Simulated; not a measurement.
Ga started on an In site and Ga started on an In site, 7.20 Å apart on the ideal sites in zincblende InP, 64 atoms, charge 0

All numbers come from an electronic-structure code (PAW, plane waves, no spin–orbit coupling) at the single k point (¼, ¼, ¼) without its symmetry partners. The atoms were relaxed with PBEsol in a fixed cell; other functionals are single points on those atoms unless said otherwise. The valence top and gap of the host come from its small cell on a dense mesh, with the band extrema sought between the mesh points, lined up by the mean potential, PBEsol gap 0.57 eV, HSE06 gap 1.44 eV.

Relaxed structure:

```cif
data_structure
_symmetry_space_group_name_H-M 'P 1'
_symmetry_Int_Tables_number 1
_cell_length_a 11.7560
_cell_length_b 11.7560
_cell_length_c 11.7560
_cell_angle_alpha 90.000
_cell_angle_beta 90.000
_cell_angle_gamma 90.000
_cell_volume 1624.73
loop_
_atom_site_label
_atom_site_type_symbol
_atom_site_fract_x
_atom_site_fract_y
_atom_site_fract_z
_atom_site_occupancy
In1 In 0.00198 0.00245 0.00014 1
In2 In 0.99974 0.00020 0.49972 1
In3 In 0.00193 0.49772 0.00020 1
In4 In 0.99972 0.50003 0.50017 1
In5 In 0.49717 0.00238 0.00017 1
In6 In 0.49946 0.00022 0.50018 1
In7 In 0.49693 0.49747 0.00002 1
In8 In 0.25186 0.25242 0.50027 1
In9 In 0.24968 0.75014 0.00018 1
In10 In 0.25186 0.74775 0.50018 1
In11 In 0.74958 0.25019 0.00017 1
In12 In 0.74723 0.25238 0.50017 1
In13 In 0.74947 0.75000 0.99962 1
In14 In 0.74694 0.74750 0.49995 1
In15 In 0.24987 0.00240 0.24764 1
In16 In 0.24994 0.00269 0.75226 1
In17 In 0.25186 0.49770 0.24970 1
In18 In 0.25215 0.49799 0.74995 1
In19 In 0.74987 0.00054 0.25004 1
In20 In 0.74928 0.99998 0.74999 1
In21 In 0.74694 0.50022 0.25220 1
In22 In 0.74724 0.50007 0.74745 1
In23 In 0.00178 0.25044 0.24775 1
In24 In 0.00213 0.25042 0.75233 1
In25 In 0.99995 0.75037 0.25015 1
In26 In 0.99937 0.74985 0.75008 1
In27 In 0.49716 0.25234 0.24975 1
In28 In 0.49748 0.25269 0.75006 1
In29 In 0.49972 0.74751 0.25233 1
In30 In 0.49957 0.74770 0.74752 1
Ga1 Ga 0.49887 0.49939 0.49916 1
Ga2 Ga 0.24941 0.24995 0.99922 1
P1 P 0.13151 0.13213 0.11789 1
P2 P 0.12559 0.12613 0.62445 1
P3 P 0.12563 0.62443 0.12594 1
P4 P 0.12494 0.62367 0.62599 1
P5 P 0.62386 0.12616 0.12591 1
P6 P 0.62308 0.12552 0.62597 1
P7 P 0.62303 0.62362 0.12402 1
P8 P 0.61669 0.61721 0.61711 1
P9 P 0.36697 0.36746 0.11752 1
P10 P 0.38133 0.38183 0.61813 1
P11 P 0.37495 0.87369 0.12601 1
P12 P 0.37399 0.87602 0.62596 1
P13 P 0.87318 0.37548 0.12599 1
P14 P 0.87553 0.37447 0.62594 1
P15 P 0.87554 0.87603 0.12427 1
P16 P 0.87313 0.87366 0.62408 1
P17 P 0.37439 0.12515 0.37491 1
P18 P 0.36828 0.13314 0.88062 1
P19 P 0.38068 0.61689 0.38057 1
P20 P 0.37450 0.62494 0.87493 1
P21 P 0.87447 0.12676 0.37420 1
P22 P 0.87449 0.12499 0.87482 1
P23 P 0.87441 0.62488 0.37484 1
P24 P 0.87431 0.62297 0.87414 1
P25 P 0.12466 0.37498 0.37488 1
P26 P 0.13262 0.36882 0.88058 1
P27 P 0.12628 0.87502 0.37418 1
P28 P 0.12451 0.87505 0.87479 1
P29 P 0.61638 0.38119 0.38053 1
P30 P 0.62446 0.37509 0.87493 1
P31 P 0.62439 0.87502 0.37484 1
P32 P 0.62247 0.87485 0.87410 1
```

Chemical potentials μ are those of reference phases of the elements at zero temperature by the same functional (the usual solids, diamond for C, grey Sn, and the molecules H2, N2, O2, F2, Cl2, Br2 and S8).

| functional | E(defect) − E(host) − Σ nμ + q·E_VBM (eV) | monopole (eV) | alignment (eV) | formation energy at E_F = VBM (eV) | moment (μB) | wall time, shared host |
| --- | --- | --- | --- | --- | --- | --- |
| PBEsol | -0.47 | 0.00 | 0.00 | -0.47 | 0 (no spin) | 4.8 s on NVIDIA GB200 (relaxation) |
| HSE06 | -0.49 | 0.00 | 0.00 | -0.49 | 0 (no spin) | 26 s on NVIDIA GB200 |

All elements are taken at their own reference at once; growth conditions shift these energies, within the limits that competing phases set.

One k point and a cell of this size can leave errors of several tenths of an eV in such numbers.
